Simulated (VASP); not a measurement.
# SnS in VASP: one cell, several levels of theory

Aim: gap, levels, forces and stress of SnS (rocksalt), under -1.0 % biaxial strain in the (111) plane, free along [111] at fixed geometry. Runs: PBE, r2SCAN. The results are then set beside those of the unnamed code for the same cell. This is a trial cell built on a prototype, not taken from a measured structure, and it needn't be the compound's ground state.

Code: VASP 6.6.1. PAW datasets, plane waves. These are computed values for a spin-unpolarised cell that may be hypothetical; none is a measurement.

## 1. Starting point

The cell comes from an earlier relaxation with r2SCAN in another program, then strained, with the atoms relaxed again.

It is trigonal, R-3m (No. 166); conventional cell a = 4.065 Å, c = 10.160 Å, 24.24 Å³ an atom. Sn has 6 S at 2.89 Å; S has 6 Sn at 2.89 Å.

Structure file:

```cif
data_structure
_symmetry_space_group_name_H-M 'P 1'
_symmetry_Int_Tables_number 1
_cell_length_a 4.1205
_cell_length_b 4.1205
_cell_length_c 4.1205
_cell_angle_alpha 59.113
_cell_angle_beta 59.113
_cell_angle_gamma 59.113
_cell_volume 48.47
loop_
_atom_site_label
_atom_site_type_symbol
_atom_site_fract_x
_atom_site_fract_y
_atom_site_fract_z
_atom_site_occupancy
Sn1 Sn 0.00000 0.00000 0.00000 1
S1 S 0.50000 0.50000 0.50000 1
```

## 2. PBE

INCAR reads:

```
ENCUT = 520.000000
SIGMA = 0.020000
EDIFF = 1.00e-07
GGA = PE
PREC = Accurate
IBRION = -1
ISIF = 2
ISMEAR = -1
NBANDS = 17
NELM = 120
NSW = 0
LASPH = .TRUE.
LCHARG = .FALSE.
LWAVE = .FALSE.
LREAL = .FALSE.
```

KPOINTS reads:

```
KPOINTS created by Atomic Simulation Environment
0
Gamma
8 8 8
0 0 0
```

KPOINTS_OPT reads:

```
special points
9
Reciprocal
0.0000000000 0.0000000000 0.0000000000 1
0.5000000000 0.0000000000 0.5000000000 1
0.6250000000 0.2500000000 0.6250000000 1
0.3750000000 0.3750000000 0.7500000000 1
0.5000000000 0.5000000000 0.5000000000 1
0.5000000000 0.2500000000 0.7500000000 1
0.5000000000 0.4750000000 0.5250000000 1
0.4681800000 0.4991050000 -0.4687500000 1
-0.0623370000 -0.0102540000 0.4547530000 1
```

POSCAR reads:

```
Sn S
 1.0000000000000000
     0.0390051395000000    2.9135347076000002    2.9135347076000002
     2.9135347076000002    0.0390051395000000    2.9135347076000002
     2.9135347076000002    2.9135347076000002    0.0390051395000000
 Sn  S
   1   1
Cartesian
  0.0000000000000000  0.0000000000000000  0.0000000000000000
  2.9330372773499995  2.9330372773499995  2.9330372773500000
```

The run uses the recommended PBE PAW datasets (20 valence electrons a neutral cell).

The run is started by

```console
$ mpirun -np 1 vasp_std
```

Standard output, without the iteration lines:

```text
POSCAR found type information on POSCAR SnS
 POSCAR found :  2 types and       2 ions
 LDA part: xc-table for (Slater+PW92), standard interpolation
 POSCAR, INCAR and KPOINTS ok, starting setup
 FFT: planning ... GRIDC
 FFT: planning ... GRID_SOFT
 FFT: planning ... GRID
 WAVECAR not read
 entering main loop
 Start KPOINTS_OPT (optional k-point list driver)
k-point batch [1-9\9]
```

OSZICAR:

```text
N       E                     dE             d eps       ncg     rms          rms(c)
DAV:   1     0.135586306113E+03    0.13559E+03   -0.99454E+03  2273   0.151E+03
DAV:   2     0.430172204647E+01   -0.13128E+03   -0.12660E+03  2363   0.361E+02
DAV:   3    -0.872855895584E+01   -0.13030E+02   -0.12933E+02  2711   0.970E+01
DAV:   4    -0.908964805609E+01   -0.36109E+00   -0.36068E+00  2750   0.168E+01
DAV:   5    -0.910000121279E+01   -0.10353E-01   -0.10352E-01  3095   0.282E+00    0.597E+00
DAV:   6    -0.877031604174E+01    0.32969E+00   -0.90850E-01  3212   0.536E+00    0.393E+00
DAV:   7    -0.877195244950E+01   -0.16364E-02   -0.10421E-01  2581   0.153E+00    0.198E+00
DAV:   8    -0.877390759779E+01   -0.19551E-02   -0.11368E-02  2599   0.915E-01    0.142E-01
DAV:   9    -0.877373135836E+01    0.17624E-03   -0.18581E-03  3293   0.314E-01    0.679E-02
DAV:  10    -0.877386241193E+01   -0.13105E-03   -0.27675E-04  2565   0.940E-02    0.215E-02
DAV:  11    -0.877386917145E+01   -0.67595E-05   -0.15192E-05  3008   0.341E-02    0.765E-03
DAV:  12    -0.877386944812E+01   -0.27667E-06   -0.14354E-06  2860   0.158E-02    0.285E-03
DAV:  13    -0.877386934585E+01    0.10228E-06   -0.95132E-08  2107   0.350E-03    0.588E-04
DAV:  14    -0.877386926494E+01    0.80904E-07   -0.35352E-08  1916   0.162E-03
   1 F= -.87738693E+01 E0= -.87738692E+01  d E =-.562803E-07
       N       E                     dE             ncg
DAV:   1     0.230400535049E+04   -0.51762E+04      314
DAV:   2     0.113996327479E+04   -0.11640E+04      354
DAV:   3     0.103749198260E+04   -0.10247E+03      360
DAV:   4     0.103466388878E+04   -0.28281E+01      396
DAV:   5     0.103458807448E+04   -0.75814E-01      414
DAV:   6     0.103458538106E+04   -0.26934E-02      460
DAV:   7     0.103458533111E+04   -0.49944E-04      422
DAV:   8     0.103458533069E+04   -0.41940E-06      444
DAV:   9     0.103458533069E+04   -0.46134E-08      311
```

The lines after F= are the extra pass for the points of KPOINTS_OPT, at fixed density; their E is not a total energy.

From OUTCAR:

```text
k-points           NKPTS =     65   k-points in BZ     NKDIM =     65   number of bands    NBANDS=     17

   NELECT =      20.0000    total number of electrons

   dimension x,y,z NGX =    32 NGY =   32 NGZ =   32
   dimension x,y,z NGXF=    64 NGYF=   64 NGZF=   64

  energy-cutoff  :      520.00
  volume of cell :       48.47
      direct lattice vectors                 reciprocal lattice vectors
     0.039005140  2.913534708  2.913534708    -0.175098090  0.172784920  0.172784920
     2.913534708  0.039005140  2.913534708     0.172784920 -0.175098090  0.172784920
     2.913534708  2.913534708  0.039005140     0.172784920  0.172784920 -0.175098090

 k-points in reciprocal lattice and weights: KPOINTS created by Atomic Simulation Env
   0.00000000  0.00000000  0.00000000       0.002
   0.12500000  0.00000000  0.00000000       0.012
   0.25000000  0.00000000  0.00000000       0.012
   0.37500000 -0.00000000 -0.00000000       0.012
   0.50000000  0.00000000  0.00000000       0.006
   0.12500000  0.12500000  0.00000000       0.012
   0.25000000  0.12500000  0.00000000       0.023
   0.37500000  0.12500000 -0.00000000       0.023
[... 57 more k-points ...]

 E-fermi :   7.0189

 k-point     1 :       0.0000    0.0000    0.0000
  band No.  band energies     occupation
      1     -14.9564      2.00000
      2     -14.9564      2.00000
      3     -14.9549      2.00000
      4     -14.9464      2.00000
      5     -14.9464      2.00000
      6      -7.3760      2.00000
      7       1.8869      2.00000
      8       3.9599      2.00000
      9       4.1215      2.00000
     10       4.1215      2.00000
     11      11.5362      0.00000
     12      11.5362      0.00000
     13      11.5532      0.00000
     14      12.4634      0.00000
     15      12.7338      0.00000
     16      12.7338      0.00000
     17      14.8880      0.00000

 k-point     2 :       0.1250    0.0000    0.0000
  band No.  band energies     occupation
      1     -14.9563      2.00000
      2     -14.9537      2.00000
      3     -14.9533      2.00000
      4     -14.9476      2.00000
      5     -14.9465      2.00000
      6      -7.2478      2.00000
      7       1.1589      2.00000
      8       3.9998      2.00000
      9       4.1345      2.00000
     10       4.7079      2.00000
     11      10.4335      0.00000
     12      10.6409      0.00000
     13      10.6467      0.00000
     14      12.8286      0.00000
     15      12.9126      0.00000
     16      13.1575      0.00000
     17      16.0474      0.00000

 k-point     3 :       0.2500    0.0000    0.0000
  band No.  band energies     occupation
      1     -14.9573      2.00000
      2     -14.9531      2.00000
      3     -14.9529      2.00000
      4     -14.9443      2.00000
      5     -14.9420      2.00000
      6      -6.8979      2.00000
      7      -0.0793      2.00000
      8       4.0732      2.00000
      9       4.1818      2.00000
     10       5.5939      2.00000
     11       8.9726      0.00000
     12       9.3469      0.00000
     13       9.3834      0.00000
     14      13.1209      0.00000
     15      13.8857      0.00000
     16      14.1551      0.00000
     17      18.3211      0.00000

 k-point     4 :       0.3750   -0.0000   -0.0000
  band No.  band energies     occupation
      1     -14.9605      2.00000
      2     -14.9566      2.00000
      3     -14.9525      2.00000
      4     -14.9369      2.00000
      5     -14.9353      2.00000
      6      -6.4631      2.00000
      7      -1.1411      2.00000
      8       4.1775      2.00000
      9       4.2571      2.00000
     10       6.2702      2.00000
     11       7.8713      0.00000
     12       8.4065      0.00000
     13       8.4749      0.00000
     14      14.0622      0.00000
     15      15.3506      0.00000
     16      15.6446      0.00000
     17      18.5682      0.00000

 k-point     5 :       0.5000    0.0000    0.0000
  band No.  band energies     occupation
      1     -14.9620      2.00000
      2     -14.9582      2.00000
      3     -14.9522      2.00000
      4     -14.9338      2.00000
      5     -14.9324      2.00000
      6      -6.2422      2.00000
      7      -1.5840      2.00000
      8       4.2338      2.00000
      9       4.2991      2.00000
     10       6.6509      2.00000
     11       7.3258      0.00000
     12       8.0571      0.00000
     13       8.1423      0.00000
     14      15.0336      0.00000
     15      16.5577      0.00000
     16      16.9647      0.00000
     17      17.3742      0.00000

 k-point     6 :       0.1250    0.1250    0.0000
  band No.  band energies     occupation
      1     -14.9577      2.00000
      2     -14.9526      2.00000
      3     -14.9519      2.00000
      4     -14.9498      2.00000
      5     -14.9447      2.00000
      6      -7.2062      2.00000
      7       1.0896      2.00000
      8       3.7752      2.00000
      9       3.8905      2.00000
     10       5.1733      2.00000
     11       9.3422      0.00000
     12      11.1930      0.00000
     13      11.2095      0.00000
     14      11.7802      0.00000
     15      13.8172      0.00000
     16      13.9726      0.00000
     17      15.0899      0.00000

 k-point     7 :       0.2500    0.1250    0.0000
  band No.  band energies     occupation
      1     -14.9574      2.00000
      2     -14.9557      2.00000
      3     -14.9501      2.00000
      4     -14.9472      2.00000
      5     -14.9409      2.00000
      6      -6.9301      2.00000
      7       0.2592      2.00000
      8       3.6253      2.00000
      9       3.8309      2.00000
     10       5.7081      2.00000
     11       8.3125      0.00000
     12      10.3278      0.00000
     13      10.5605      0.00000
     14      12.0117      0.00000
     15      14.5721      0.00000
     16      14.7371      0.00000
     17      16.5584      0.00000

[... the tables of k-points 8 to 65 left out ...]

  Total        0.4905162      0.4905162      0.4905162     -0.0814136     -0.0814136     -0.0814136
  in kB       16.2137263     16.2137263     16.2137263     -2.6910782     -2.6910782     -2.6910782
  external PRESSURE =      16.2137263 kB  Pullay stress =       0.0000000 kB

 POSITION                                       TOTAL-FORCE (eV/Angst)
 -----------------------------------------------------------------------------------
      0.00000      0.00000      0.00000         0.000000      0.000000     -0.000000
      2.93304      2.93304      2.93304        -0.000000     -0.000000      0.000000
 -----------------------------------------------------------------------------------
    total drift:                                0.000000     -0.000000     -0.000000

  FREE ENERGIE OF THE ION-ELECTRON SYSTEM (eV)
  ---------------------------------------------------
  free  energy   TOTEN  =        -8.7738692649 eV

  energy  without entropy=       -8.7738692087  energy(sigma->0) =       -8.77386924
```

Hardware: 1 MPI rank of Intel Xeon Platinum 8488C, shared host.

The levels at the points of KPOINTS_OPT are read from vasprun.xml.

Near the gap, in eV above the top of the last filled band v; c is the band after it:

```
point    v−1      v     c   c+1
    Γ  -2.88  -2.88  4.53  4.53
    X  -4.40  -4.26  2.69  5.09
    U  -3.80  -2.89  2.81  3.44
    K  -3.80  -2.89  2.81  3.44
    L  -2.66  -0.19  0.44  1.25
    W  -5.42  -1.39  1.45  4.08
```

At the PBE level the bands overlap by 0.15 eV: a metal or semimetal. The pressure is 1.62 GPa; the forces vanish within 0.01 eV/Å.

(Continued in part 2 of 2.)

Wall time of the runs with 2 atoms in the input: PBE single point, 35 s; r2SCAN single point, 2 min. They ran on one MPI rank of Intel Xeon Platinum 8488C. This isn't a like-for-like benchmark. The machines were shared with other jobs.
